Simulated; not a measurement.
## BaCa: convergence with scf exx energy threshold

Crystal: BaCa.

```
Ba Ca
1.0
     0.00000    3.26636    3.26636
     3.26636    0.00000    3.26636
     3.26636    3.26636    0.00000
Ba Ca
1 1
Cartesian
  3.2664 3.2664 3.2664
  0.0000 0.0000 0.0000
```

The cell was built by a generator and needn't be a form met in nature.

```yaml
Program: an electronic-structure code
Task: convergence study
Functional: PBE0
Potentials_or_basis: built-in PAW
Cutoff: "420 eV (not typed: the program's choice for these potentials)"
k_mesh: 4 × 4 × 4
Occupations: gaussian, width 0.05 eV
Spin: no spin polarisation
```

These are the settings of the first run; the series varies scf exx energy threshold, with any setting tied to it.

Hardware: 2 threads of Arm Neoverse V1 (shared host).

| scf exx energy threshold | energy less the tightest run, at zero smearing (meV/atom) | pressure (GPa) | SCF cycles | CPU time (s) | peak memory (GiB) |
| --- | --- | --- | --- | --- | --- |
| 0.01 | 5.78 | 9.36 | 38 | 44 | 0.79 |
| 0.001 | 0.00 | 9.75 | 38 | 45 | 0.79 |
| 0.0001 | 0.00 | 9.75 | 38 | 47 | 0.79 |
| 1e-05 | 0.00 | 9.75 | 38 | 46 | 0.79 |
| 1e-06 | 0.00 | 9.75 | 41 | 46 | 0.78 |
| 1e-07 | 0.00 | 9.75 | 46 | 48 | 0.79 |

Against the tightest run, the energy stays within 1 meV/atom from 0.001 on; the pressure stays within 0.1 GPa from 0.001 on. The tightest run that finished is the yardstick and may itself not be fully converged.

Caveat, for the tightest run too: the k mesh is coarse (spacing up to 0.42 Å⁻¹), so the values aren't converged, least of all with exact exchange; the PAW data sets come from PBE, with cores solved anew for the run's functional, which leaves a small shift of forces and pressure; the thresholds are loose for stress. Spin-orbit coupling is left out, which matters for the levels of Ba.
